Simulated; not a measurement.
# Hg chain started as a dimerised line: one chain at several levels of theory, part 3 of 4

Wanted: the relaxed geometry and the open channels of the Hg chain started as a dimerised line, by several methods.

DFT PBE, plane waves, PAW; relaxation of a chain's period (the session's first sound run).

So far, conductance of the lead as this run defines it (G₀): step 5 (bands of the perfect wire, level LDA, cutoff 420 eV) 1.3e-11.

## 6. Relaxation of atoms and period, cutoff 500 eV

This step: DFT r2SCAN, plane waves, PAW; relaxation of a chain's period.

The relaxation is repeated under another functional. r2SCAN also reads the kinetic-energy density; it often gives larger moments and wider gaps than PBE, at a higher cost. Against the first PBE run of this kind, the cutoff is 500 eV against 420.

input.yaml reads:

```yaml
crystal:
  lattice:
    - [7.5, 0.0, 0.0]
    - [0.0, 7.5, 0.0]
    - [0.0, 0.0, 5.016]
  atoms:
    - { symbol: Hg, position: [0.5, 0.5, 0.0], spin: 0.5 }
    - { symbol: Hg, position: [0.5, 0.5, 0.45], spin: 0.5 }
magnetization:
  spin_polarized: true
kpoints:
  mp_grid: { grid: [1, 1, 16] }
scf:
  occupations: { method: fermi_dirac, width: 0.05 }
hamiltonian:
  xc: r2scan
relax:
  cell: { fix: [a, b, alpha, beta, gamma] }
  max_steps: 60
```

On the command line:

```
$ dft run input.yaml --threads 4 --pin off --max-ram 8192MiB --backend cpu --events-out ev --progress --plain --runs-dir out
```

Numbers of over 12 decimals in the logs are rounded to 6 here.

What it wrote:

```text
[...]
Crystal: 2 atoms, lattice volume = 282.150 Å³
Basis set: ecut = 500 eV, 7187 PW (Γ), exchange–correlation on 240×240×160 points (64 copies of the dense FFT grid, shifted against one another)
Bands: 25, of which v1, the nominal top of the filled ones, is band 20 counted from 1 (19 counted from 0)
Symmetry: 16 space group operations
[...]
0.000000       0.000000       0.004368
  P = ⅓ Tr σ = -0.0523 GPa (-0.523 kbar)
--- Relaxed structure (10 steps of the walk, 10 accepted, 2 SCFs on fresh bases) ---
[...]
cell:  # Å, volume = 374.0362 Å³
    - [7.5, 0.0, 0.0]
    - [0.0, 7.5, 0.0]
    - [0.0, 0.0, 6.649533]
  atoms:
    - { symbol: Hg, position: [0.5, 0.5, -0.025000] }
    - { symbol: Hg, position: [0.5, 0.5, 0.475000] }
[key lines of the parts left out:]
SCF converged after 14 iterations
Magnetization: 0.0000 μB (20.0000 up, 20.0000 down)
Free energy (F): -27654.906977 eV
Fermi energy:    -1.436236 eV
```

Elapsed: 90 s, on 4 threads of Arm Neoverse V2, shared host; peak memory 1.4 GiB; 5.8 min of CPU time.

Step by step:

```
step  energy less that of the first step (eV)  largest force component (eV/Å)  pressure (GPa)  volume (Å³)
   1                                   0.0000                          8.1832            3.71       282.15
   2                                  -1.1828                          2.6088            1.32       295.97
   3                                  -1.5700                          0.5875            0.82       309.39
   4                                  -1.7521                          0.0569            0.42       323.15
   5                                  -1.8438                          0.0237            0.19       337.26
   6                                  -1.8866                          0.0238            0.04       351.37
   7                                  -1.8947                          0.0000           -0.06       361.42
  8*                                  -1.9117                          0.0001            0.00       361.42
   9                                  -1.9152                          0.0000           -0.03       366.37
  10                                  -1.9168                          0.0000           -0.05       372.58
  11                                  -1.9168                          0.0000           -0.05       374.04
 12*                                  -1.9176                          0.0000           -0.05       374.04
```

Relaxation steps marked * repeat the geometry before them on a plane-wave basis chosen anew for their cell, so energy and pressure can jump there.

Forces are held to the 16 operations that the run works with; a distortion that breaks them can't arise in this run.

```
cell as run  before  after   change
      c (Å)   5.016  6.650  +32.6 %
```

The atoms that moved most (Å, along periodic axes as changes of fractional coordinates times the final cell, across vacuum about the mean position):

```
atom     dx     dy      dz  length
 Hg1  0.000  0.000  -0.166   0.166
 Hg2  0.000  0.000   0.166   0.166
```

Final coordinates:

```xyz
2
Lattice="7.5000 0.0000 0.0000 0.0000 7.5000 0.0000 0.0000 0.0000 6.6495" Properties=species:S:1:pos:R:3
Hg    3.7500    3.7500   -0.1662
Hg    3.7500    3.7500    3.1585
```

The cell's length comes to 6.650 Å, -3.7 % against the first run, with no moment. The two atoms stand evenly on a line, so the true period is half of it. That is +33 % against the start, more than a small adjustment.

## 7. The wire at its relaxed period, level r2SCAN, cutoff 500 eV

This step: DFT r2SCAN, plane waves, PAW; channels and complex bands of a perfect chain.

The channels are counted again under r2SCAN, at the period that it gave. Its window is narrower, to save time.

input.yaml reads:

```yaml
crystal:
  lattice:
    - [7.5, 0.0, 0.0]
    - [0.0, 7.5, 0.0]
    - [0.0, 0.0, 6.6495328398]
  atoms:
    - { symbol: Hg, position: [0.5, 0.5, 0.974999779] }
    - { symbol: Hg, position: [0.5, 0.5, 0.475000221] }
kpoints:
  mp_grid: { grid: [1, 1, 13] }
  band_path: { path: ["Γ", Z], npoints: 60 }
scf:
  occupations: { method: fermi_dirac, width: 0.05 }
hamiltonian:
  xc: r2scan
output:
  transmission:
    e_range: [-0.7, 0.7]
    de: 0.035
    kmesh: [1, 1]
    reduced_basis: true
    leads: [[0, 0]]
  dos: { projected: true, e_range: [-6, 4] }
```

What it wrote:

```text
Warning: the atoms were moved onto the symmetric positions of the space group found under crystal.symmetry.tolerance 1.0e-5 (fractional; no operation is sought that the atoms, as they stand in a round, miss by more than twice it, and no atom is moved by as much as it), and the run uses the moved positions. Before a round's move an operation carried an atom to 2.94e-6 Å from where it should land, the largest such dist [...]
[...]
points     : 1, standing for a mesh of 1 x 1
[...]
crystal 0  : Hg2, at the sites [0, 0], period 6.6495 Å: whole cells are its period
[...]
channels       : 0.000000e0 a spin
    conductance    : none, crystal 0 has no channel at the energies, or these end too early or step too widely for 300 K: set another output.transmission.e_range or a lower de, or, where they end at an eighth of basis.ecutwfc, a higher one
    slowest decay  : 0.1526 /Å at (0.0000, 0.0000)
[key lines of the parts left out:]
SCF converged after 6 iterations
Free energy (F): -27654.906977 eV
Fermi energy:    -1.437626 eV
```

Wall time 58 s (4 threads); peak memory 1.3 GiB; 3.4 min of CPU time.

At the computed energy nearest the Fermi level there are 0 channels a spin; the gap is 2.99 eV.

## 8. Relaxation of atoms and period

This step: DFT PBEsol, plane waves, PAW; relaxation of a chain's period.

The relaxation is repeated under another functional. PBEsol weakens PBE's gradient terms and usually lands between LDA and PBE.

input.yaml reads:

```yaml
crystal:
  lattice:
    - [7.5, 0.0, 0.0]
    - [0.0, 7.5, 0.0]
    - [0.0, 0.0, 5.016]
  atoms:
    - { symbol: Hg, position: [0.5, 0.5, 0.0], spin: 0.5 }
    - { symbol: Hg, position: [0.5, 0.5, 0.45], spin: 0.5 }
magnetization:
  spin_polarized: true
kpoints:
  mp_grid: { grid: [1, 1, 16] }
scf:
  occupations: { method: fermi_dirac, width: 0.05 }
hamiltonian:
  xc: pbesol
relax:
  cell: { fix: [a, b, alpha, beta, gamma] }
  max_steps: 60
```

What it wrote:

```text
[...]
Crystal: 2 atoms, lattice volume = 282.150 Å³
Basis set: ecut = 420 eV, 5545 PW (Γ), exchange–correlation on 108×108×72 points (8 copies of the dense FFT grid, shifted against one another)
Bands: 25, of which v1, the nominal top of the filled ones, is band 20 counted from 1 (19 counted from 0)
Symmetry: 16 space group operations
[...]
0.000000       0.000000      -0.001586
  P = ⅓ Tr σ = -0.0573 GPa (-0.573 kbar)
--- Relaxed structure (10 steps of the walk, 10 accepted, 2 SCFs on fresh bases) ---
[...]
cell:  # Å, volume = 352.8842 Å³
    - [7.5, 0.0, 0.0]
    - [0.0, 7.5, 0.0]
    - [0.0, 0.0, 6.273497]
  atoms:
    - { symbol: Hg, position: [0.5, 0.5, -0.025000] }
    - { symbol: Hg, position: [0.5, 0.5, 0.475000] }
[key lines of the parts left out:]
SCF converged after 9 iterations
Magnetization: 0.0000 μB (20.0000 up, 20.0000 down)
Free energy (F): -27335.134603 eV
Fermi energy:    -1.126174 eV
```

It took 21 s on 4 threads; peak memory 0.66 GiB; 79 s of CPU time.

The steps of the relaxation:

```
step  energy less that of the first step (eV)  largest force component (eV/Å)  pressure (GPa)  volume (Å³)
   1                                   0.0000                          7.9582            3.51       282.15
   2                                  -1.1170                          2.4372            1.18       295.34
   3                                  -1.4536                          0.4223            0.64       308.72
   4                                  -1.5837                          0.0339            0.26       321.68
   5                                  -1.6251                          0.0454           -0.07       335.79
   6                                  -1.6254                          0.0009           -0.08       335.93
  7*                                  -1.6524                          0.0010            0.08       335.93
   8                                  -1.6644                          0.0000            0.02       342.26
   9                                  -1.6701                          0.0000           -0.07       356.37
  10                                  -1.6706                          0.0000           -0.06       354.07
  11                                  -1.6707                          0.0000           -0.06       352.88
 12*                                  -1.6712                          0.0000           -0.06       352.88
```

Relaxation steps marked * repeat the geometry before them on a plane-wave basis chosen anew for their cell, so energy and pressure can jump there.

Forces are held to the 16 operations that the run works with; a distortion that breaks them can't arise in this run.

```
cell as run  before  after   change
      c (Å)   5.016  6.273  +25.1 %
```

The atoms that moved most (Å, along periodic axes as changes of fractional coordinates times the final cell, across vacuum about the mean position):

```
atom     dx     dy      dz  length
 Hg1  0.000  0.000  -0.157   0.157
 Hg2  0.000  0.000   0.157   0.157
```

Final coordinates:

```xyz
2
Lattice="7.5000 0.0000 0.0000 0.0000 7.5000 0.0000 0.0000 0.0000 6.2735" Properties=species:S:1:pos:R:3
Hg    3.7500    3.7500   -0.1568
Hg    3.7500    3.7500    2.9799
```

The cell's length comes to 6.273 Å, -9.1 % against the first run, with no moment. The two atoms stand evenly on a line, so the true period is half of it. That is +25 % against the start, more than a small adjustment.

## 9. The perfect wire, level PBEsol, cutoff 420 eV

This step: DFT PBEsol, plane waves, PAW; channels and complex bands of a perfect chain.

The channels are counted again under PBEsol, at the period that it gave.

input.yaml reads:

```yaml
crystal:
  lattice:
    - [7.5, 0.0, 0.0]
    - [0.0, 7.5, 0.0]
    - [0.0, 0.0, 6.2734965641]
  atoms:
    - { symbol: Hg, position: [0.5, 0.5, 0.975000094] }
    - { symbol: Hg, position: [0.5, 0.5, 0.474999906] }
kpoints:
  mp_grid: { grid: [1, 1, 13] }
  band_path: { path: ["Γ", Z], npoints: 60 }
scf:
  occupations: { method: fermi_dirac, width: 0.05 }
hamiltonian:
  xc: pbesol
output:
  transmission:
    e_range: [-2, 2]
    de: 0.035
    kmesh: [1, 1]
    reduced_basis: true
    leads: [[0, 0]]
  dos: { projected: true, e_range: [-6, 4] }
```

What it wrote:

```text
[...]
Crystal: 2 atoms, lattice volume = 352.884 Å³
Basis set: ecut = 420 eV, 6925 PW (Γ)
Bands: 24, of which v1, the nominal top of the filled ones, is band 20 counted from 1 (19 counted from 0)
Symmetry: 32 space group operations
[...]
k-points: 7 of 13
[...]
k-point 6: bands = [... 16 lower, -7.5083, -7.5083, -4.9897, -4.6948, 1.5819, 1.5819, 1.9093, 1.9093]
--- Transmission ---
  basis      : 497 plane waves across, 8 finite elements along
  points     : 1, standing for a mesh of 1 x 1
[...]
crystal 0  : Hg2, at the sites [0, 0], period 6.2735 Å: whole cells are its period
[...]
filled         : 0.0 meV over the level at which it is neutral
    channels       : 0.000000e0 a spin
[...]
slowest decay  : 0.0975 /Å at (0.0000, 0.0000)
[key lines of the parts left out:]
SCF converged after 6 iterations
Free energy (F): -27335.134621 eV
Fermi energy:    -1.126826 eV
```

The job ended after 29 s (4 threads; peak memory 0.62 GiB; 1.7 min of CPU time).

Open channels of the lead, one spin against energy, zero at the Fermi level:

energy (eV), open channels of the lead, one spin and a bar:
```
   -2.000       1.00 ##########
   -1.790       1.00 ##########
   -1.615       1.00 ##########
   -1.405       1.00 ##########
   -1.195       1.00 ##########
   -0.985       0.00 
   -0.810       0.00 
   -0.600       0.00 
   -0.390       0.00 
   -0.215       0.00 
   -0.005       0.00 
    0.205       0.00 
    0.415       0.00 
    0.590       0.00 
    0.800       0.00 
    1.010       1.00 ##########
    1.185       1.00 ##########
    1.395       1.00 ##########
    1.605       1.00 ##########
    1.815       3.00 ##############################
```

At the computed energy nearest the Fermi level there are 0 channels a spin, and the thermal average gives 3.8e-17 G₀; the gap is 1.99 eV.

## 10. Relaxation of atoms and period, cutoff 897.976 eV

This step: DFT PBE, plane waves, norm-conserving; relaxation of a chain's period.

The same functional on other atomic datasets tests how far the result hangs on the treatment of the cores. Against the first PBE run of this kind, the cutoff is 897.976 eV against 420.

input.yaml reads:

```yaml
crystal:
  lattice:
    - [7.5, 0.0, 0.0]
    - [0.0, 7.5, 0.0]
    - [0.0, 0.0, 5.016]
  atoms:
    - { symbol: Hg, position: [0.5, 0.5, 0.0], spin: 0.5 }
    - { symbol: Hg, position: [0.5, 0.5, 0.45], spin: 0.5 }
magnetization:
  spin_polarized: true
kpoints:
  mp_grid: { grid: [1, 1, 16] }
scf:
  occupations: { method: fermi_dirac, width: 0.05 }
hamiltonian:
  xc: pbe
  pseudopotentials: { kind: nc }
relax:
  cell: { fix: [a, b, alpha, beta, gamma] }
  max_steps: 60
```

What it wrote:

```text
[...]
Crystal: 2 atoms, lattice volume = 282.150 Å³
Basis set: ecut = 897.975746 eV, 17241 PW (Γ), exchange–correlation on 150×150×100 points (8 copies of the dense FFT grid, shifted against one another)
Bands: 25, of which v1, the nominal top of the filled ones, is band 20 counted from 1 (19 counted from 0)
Symmetry: 16 space group operations
[...]
0.000000       0.000000       0.011572
  P = ⅓ Tr σ = -0.0554 GPa (-0.554 kbar)
--- Relaxed structure (13 steps of the walk, 13 accepted, 3 SCFs on fresh bases) ---
[...]
cell:  # Å, volume = 395.3008 Å³
    - [7.5, 0.0, 0.0]
    - [0.0, 7.5, 0.0]
    - [0.0, 0.0, 7.027570]
  atoms:
    - { symbol: Hg, position: [0.5, 0.5, -0.024996] }
    - { symbol: Hg, position: [0.5, 0.5, 0.474996] }
[key lines of the parts left out:]
SCF converged after 5 iterations
Magnetization: 0.0000 μB (20.0000 up, 20.0000 down)
Free energy (F): -9061.292345 eV
Fermi energy:    -1.734777 eV
```

Elapsed: 88 s, on 4 threads; peak memory 1.3 GiB.

The cell's length comes to 7.028 Å, +1.8 % against the first run, with no moment. The two atoms stand evenly on a line, so the true period is half of it. That is +40 % against the start, more than a small adjustment.

## 11. Relaxation of atoms and period

This step: DFT PBE, plane waves, PAW; relaxation of a chain's period.

No moment formed, so a run without spin should agree; this checks it and saves time.

input.yaml, the sections that differ from step 10:

```yaml
crystal:
  lattice:
    - [7.5, 0.0, 0.0]
    - [0.0, 7.5, 0.0]
    - [0.0, 0.0, 5.016]
  atoms:
    - { symbol: Hg, position: [0.5, 0.5, 0.0] }
    - { symbol: Hg, position: [0.5, 0.5, 0.45] }
hamiltonian:
  xc: pbe
# kpoints, scf, relax: as in step 10
# magnetization: removed
```

What it wrote:

```text
[...]
Crystal: 2 atoms, lattice volume = 282.150 Å³
Basis set: ecut = 420 eV, 5545 PW (Γ), exchange–correlation on 108×108×72 points (8 copies of the dense FFT grid, shifted against one another)
Bands: 24, of which v1, the nominal top of the filled ones, is band 20 counted from 1 (19 counted from 0)
Symmetry: 16 space group operations
[...]
k-points: 9 of 16
[...]
-0.089843       0.000000       0.000000
        0.000000      -0.089843       0.000000
        0.000000       0.000000       0.045156
  P = ⅓ Tr σ = -0.0448 GPa (-0.448 kbar)
--- Relaxed structure (12 steps of the walk, 12 accepted, 2 SCFs on fresh bases) ---
[...]
cell:  # Å, volume = 388.2956 Å³
    - [7.5, 0.0, 0.0]
    - [0.0, 7.5, 0.0]
    - [0.0, 0.0, 6.903033]
  atoms:
    - { symbol: Hg, position: [0.5, 0.5, -0.025023] }
    - { symbol: Hg, position: [0.5, 0.5, 0.475023] }
[key lines of the parts left out:]
SCF converged after 8 iterations
Free energy (F): -27626.662660 eV
Fermi energy:    -1.648537 eV
```

It took 10 s on 4 threads; peak memory 0.6 GiB.

The cell's length comes to 6.903 Å, -0.0 % against the first run, with spin left out. The two atoms stand evenly on a line, so the true period is half of it. That is +38 % against the start, more than a small adjustment.

## 12. Side by side

Times are for 4 threads of Arm Neoverse V2, shared host. The runs compared:

```
no.          level  cell length along the wire (Å)  time  memory (GiB)
  1            PBE                           6.903  26 s          0.67
  2            LDA                           5.935  16 s          0.55
  3         r2SCAN                           6.650  90 s           1.4
  4         PBEsol                           6.273  21 s          0.66
  5  PBE, NC files                           7.028  88 s           1.3
  6   PBE, no spin                           6.903  10 s           0.6
```

[end of part 3 of 4]

[Logs are printed without paths, hosts, clocks, repeated set-up lines and the standing remarks that a program may print on its own settings, such as how far it seeks lower states.]

[Hosts, paths, dates, database ids (printed as entryN), source tags and the programs' standing remarks are cut or masked in the printed files.]
